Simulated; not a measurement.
Method: DFT PBE, scalar-relativistic, plane waves, PAW. Settings: cutoff 420 eV, Γ-centred meshes spaced at most about 0.3 Å⁻¹, and about 0.25 Å⁻¹ or finer for metals (2π included), Gaussian smearing. No spin polarisation in the final relaxations.

All energies are static (0 K, no zero-point motion).

Compare these two cells of AlB2Sb3, each relaxed at this level.

1.

Space group I-4m2 (No. 119). a = 3.918 Å, b = 3.918 Å, c = 17.146 Å, α = 90.00°, β = 90.00°, γ = 90.00°
| atom | site | symmetry | x | y | z |
| --- | --- | --- | --- | --- | --- |
| Al | 2d | -4m2 | 0.5000 | 0.0000 | 0.2500 |
| B | 4f | 2mm. | 0.0000 | 0.5000 | 0.0742 |
| Sb | 2a | -4m2 | 0.0000 | 0.0000 | 0.0000 |
| Sb | 4e | 2mm. | 0.5000 | 0.5000 | 0.1491 |

2.

Space group P3m1 (No. 156). a = 3.922 Å, b = 3.922 Å, c = 9.900 Å, α = 90.00°, β = 90.00°, γ = 120.00°
```json
{"atom": "Al", "site": "1b", "symmetry": "3m.", "x": "0.3333", "y": "0.6667", "z": "0.4209"}
{"atom": "B", "site": "1a", "symmetry": "3m.", "x": "0.0000", "y": "0.0000", "z": "0.7668"}
{"atom": "B", "site": "1c", "symmetry": "3m.", "x": "0.6667", "y": "0.3333", "z": "0.0696"}
{"atom": "Sb", "site": "1a", "symmetry": "3m.", "x": "0.0000", "y": "0.0000", "z": "0.9980"}
{"atom": "Sb", "site": "1b", "symmetry": "3m.", "x": "0.3333", "y": "0.6667", "z": "0.6930"}
{"atom": "Sb", "site": "1c", "symmetry": "3m.", "x": "0.6667", "y": "0.3333", "z": "0.3016"}
```

Question: Which form is favoured at zero pressure, and by what margin per atom?

Answer: Cell 1 is lower, by 25 meV/atom. Cell 1 has Al and B ordered on zinc blende sites, space group I-4m2 (No. 119), 21.9 Å³/atom and a gap of 0.25 eV on its mesh; cell 2 has Al and B ordered on zinc blende sites, space group P3m1 (No. 156), 22.0 Å³/atom and no gap. Counting Sb atoms around Al and B (those within 1.25 times the shortest such distance or 1.15 times the sum of covalent radii), cell 1 and cell 2 both have Al 4, B 4. Even the lower one lies +0.33 eV/atom against the reference forms of the elements (uncorrected), so neither is stable at this level. Both come from invented guesses.

Spin–orbit coupling, which can matter for Sb, is left out. Kohn–Sham gaps at this level usually fall short of measured ones. The missing spin–orbit coupling can work the other way here. The zero gap of P3m1 may come from the functional, which often closes small gaps, or the cell may be a true semimetal. Cells relaxed within their symmetry can be saddle points.

Of two of the runs behind this (PBE cell relaxation; inputs of 6 atoms), the shorter took 98 s of wall time and the longer 3.6 min, on one thread of Intel Xeon Platinum 8488C (Sapphire Rapids). Launch command: `dft run input.yaml --threads 1 --pin off --max-ram 2560MiB --backend cpu --events-out ev --progress --plain --runs-dir out`. The hosts were shared with other jobs. The program was a development build.
